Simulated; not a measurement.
Method: DFT PBE, scalar-relativistic, plane waves, PAW. The screen uses 420 eV, coarse Γ-centred meshes (up to 0.6 Å⁻¹ on the start cell), Gaussian smearing of 0.15 eV, tolerances of 0.08 eV/Å and 0.8 GPa and 16 steps at most, with the symmetry of each start kept. No spin polarisation. Energies are free energies per atom, good to about 0.1 eV/atom between metallic cells, end volumes are rough, and groups of ends are read at 0.1 Å.

The elements of BeZn₃Se₄ can share one set of fixed sites in Pm-3m (No. 221) in more than one way. Two unrelaxed cells with guessed sizes:

First order: Be on 1a; Zn on 3d; Se on 1b and 3c.

```
CELL_PARAMETERS angstrom
5.52557 0.00000 0.00000
0.00000 5.52557 0.00000
0.00000 0.00000 5.52557
ATOMIC_POSITIONS crystal
Be 0.00000 0.00000 0.00000
Zn 0.50000 0.00000 0.00000
Zn 0.00000 0.50000 0.00000
Zn 0.00000 0.00000 0.50000
Se 0.50000 0.50000 0.50000
Se 0.00000 0.50000 0.50000
Se 0.50000 0.00000 0.50000
Se 0.50000 0.50000 0.00000
```

Second order: Be on 1b; Zn on 3d; Se on 1a and 3c.

```
CELL_PARAMETERS angstrom
5.55890 0.00000 0.00000
0.00000 5.55890 0.00000
0.00000 0.00000 5.55890
ATOMIC_POSITIONS crystal
Be 0.50000 0.50000 0.50000
Zn 0.50000 0.00000 0.00000
Zn 0.00000 0.50000 0.00000
Zn 0.00000 0.00000 0.50000
Se 0.00000 0.00000 0.00000
Se 0.00000 0.50000 0.50000
Se 0.50000 0.00000 0.50000
Se 0.50000 0.50000 0.00000
```

Question: Which order of the elements ends lower, and by how much?

Answer: The second ends lower, by about 0.33 eV/atom. Both keep their space group. The first ends at 19.7 Å³/atom with a = 5.401 Å. Be is surrounded by 6 Zn at 2.70 Å; Zn is surrounded by 2 Be at 2.70 Å and 4 Se at 2.70 Å; around Se on a site of symmetry m-3m lie 6 Se at 2.70 Å; Se on a site of symmetry 4/mmm has 2 Se at 2.70 Å and 4 Zn at 2.70 Å. The second ends at 18.5 Å³/atom with a = 5.288 Å. Be has 6 Se at 2.64 Å; Zn is surrounded by 6 Se at 2.64 Å; around Se on a site of symmetry m-3m lie 6 Zn at 2.64 Å; Se on a site of symmetry 4/mmm has 2 Be at 2.64 Å and 4 Zn at 2.64 Å. The lowest end of the whole screen lies 0.43 eV/atom under the better of the two.

Both are trial structures, held by their symmetry.

Cost: of two of the runs behind this (PBE cell relaxation; inputs of 8 atoms), the shorter needed 11 s of wall time and the longer 20 s, on one thread of Intel Xeon at 2.7 GHz. Launch command: `dft run input.yaml --threads 1 --pin off --max-ram 2560MiB --backend cpu --events-out ev --progress --plain --runs-dir out`. The hosts were shared, so the times are rough. The program was a development build.
